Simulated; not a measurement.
# CaFeAsF (P2_1/m): equation of state

An exercise on one series of results from a longer session: the logs are not shown, and one member is left open.

Method: DFT PBE+U (U_eff = 4 eV on Fe 3d), scalar-relativistic, plane waves, PAW.

These runs use a low cutoff (300 eV) and a coarse mesh on purpose, to show what cheap settings give: their numbers aren't properties of the material.

## The starting structure

The structure is monoclinic, space group P2_1/m (No. 11). The conventional cell has a = 3.866 Å, b = 3.969 Å, c = 9.238 Å, α = 90.00°, β = 91.49°, γ = 90.00°. Ca (site symmetry m) has 4 F at 2.34 to 2.38 Å as nearest neighbours. Fe (site symmetry m) has 4 As at 2.49 to 2.62 Å and 4 Fe at 2.75 to 2.79 Å as nearest neighbours. As (site symmetry m) is surrounded by 4 Fe at 2.49 to 2.62 Å. F (site symmetry m) is surrounded by 4 Ca at 2.34 to 2.38 Å.

Structure file:

```
Ca Fe As F
1.0
     3.86526    0.00000    0.05368
     0.00000    3.96946    0.00000
     0.22535    0.00000   18.47552
Ca Fe As F
4 4 4 4
Cartesian
  1.9119 0.0000 1.3433
  0.1334 1.9847 7.9213
  2.0246 0.0000 10.5810
  0.2461 1.9847 17.1591
  0.0694 0.0000 4.6234
  1.9759 1.9847 4.6412
  0.1821 0.0000 13.8612
  2.0885 1.9847 13.8790
  2.0616 0.0000 6.3189
  -0.0163 1.9847 2.9457
  2.1743 0.0000 15.5567
  0.0964 1.9847 12.1834
  -0.0016 0.0000 -0.0112
  1.9343 1.9847 0.0380
  0.1110 0.0000 9.2266
  2.0469 1.9847 9.2758
```

An earlier run at PBE+U (U_eff = 4 eV on Fe 3d) left this cell at 17.714 Å³/atom and -0.01 GPa (4×4×1 mesh). The large moments point both ways and cancel.

Volume factors to run: 0.980, 1.020, 0.960, 1.040.

Set-up of the first run:

Contents of input.yaml:

```yaml
crystal:
  lattice:
    - [3.8393222058, 0.0, 0.0533214388]
    - [0.0, 3.9428223197, 0.0]
    - [0.223841031, 0.0, 18.3515192136]
  atoms:
    - { symbol: Ca, position: [0.4904823817, 0.0, 0.071281415] }
    - { symbol: Ca, position: [0.0095176183, 0.5, 0.428718585] }
    - { symbol: Fe, position: [0.0033760218, 0.0, 0.2502348886], spin: 3.38 }
    - { symbol: Fe, position: [0.4966239782, 0.5, 0.2497651114], spin: 3.38 }
    - { symbol: As, position: [0.5135066926, 0.0, 0.3405249302] }
    - { symbol: As, position: [-0.0135066926, 0.5, 0.1594750698] }
    - { symbol: F, position: [-0.0003856935, 0.0, -0.0006030736] }
    - { symbol: F, position: [0.5003867852, 0.5, 0.0006035745] }
    - { symbol: Ca, position: [0.4904813245, 0.0, 0.5712796262] }
    - { symbol: Ca, position: [0.0095186755, 0.5, 0.9287203738] }
    - { symbol: Fe, position: [0.0033755327, 0.0, 0.7502349433], spin: -3.38 }
    - { symbol: Fe, position: [0.4966244673, 0.5, 0.7497650567], spin: -3.38 }
    - { symbol: As, position: [0.5135070613, 0.0, 0.840525361] }
    - { symbol: As, position: [-0.0135070613, 0.5, 0.659474639] }
    - { symbol: F, position: [-0.0003867852, 0.0, 0.4993964255] }
    - { symbol: F, position: [0.5003856935, 0.5, 0.5006030736] }
basis:
  ecutwfc: 300
  ecutrho_ratio: 4
kpoints:
  mp_grid: { grid: [4, 4, 1] }
hamiltonian:
  xc: pbe
  hubbard:
    sites:
      - { species: Fe, l: d, u_eff: 4.0, starting_ns: start.occupation_matrices }
    ns_hold: { iters: 6 }
scf:
  occupations: { method: gaussian, width: 0.05 }
  lower_state_search: "off"
output:
  forces: true
  stress: true
  eigenvalues: true
  populations: true
magnetization:
  spin_polarized: true
relax:
  f_tol: 0.01
  max_steps: 40
  cell: { stress_tol: 0.1, fix: [volume] }
```

start.occupation_matrices holds the open shells' occupation matrices from the neighbouring geometry.

Started as:

```console
> dft run input.yaml --threads 2 --pin off --max-ram 5120MiB --backend cpu --events-out ev --progress --plain --runs-dir out
```

Among the steps run: Scaling the volume by 0.980; At 1.020 of the relaxed volume; Scaling the volume by 0.960; At 1.040 of the relaxed volume.

One of the session's tables, all rows but one given; the rest of the session is left out.

It belongs to the step «The fit». 

```
volume (Å³/atom)  energy (meV/atom)  pressure (GPa)  moment of atom 3 (μB)
          17.005               7.67            2.63                   3.03
          17.360               3.33            1.32                   3.06
          17.714               0.00           -0.01                   3.07
          18.068                  ?               ?                      ?
          18.422               6.31           -2.18                   3.12
```

Q: Estimate the row for volume (Å³/atom) = 18.068 from the others.

Worked estimate for «energy (meV/atom)». A straight line through the neighbours (17.714, 0.00) and (18.422, 6.31) gives 0.00 + (6.31 − 0.00) × (18.068 − 17.714) / (18.422 − 17.714) = 3.16; a parabola fitted to 3 rows on both sides gives 0.99.

The run gave: energy (meV/atom): 1.43; pressure (GPa): -1.24; moment of atom 3 (μB): 3.08. In «energy (meV/atom)» the line misses by +1.73 and the parabola by -0.44.

To keep in mind: Warnings in the runs' records: filled band counts differ across k points, cutoff below recommended, symmetry narrowed by occupation matrices.

Cost: 5 of the runs behind this (inputs of 16 atoms) took 2.7 to 10 min of wall time each (median 3 min), on 2 threads of Arm Neoverse V2. The hosts were shared, so the times are rough. The program was a development build.
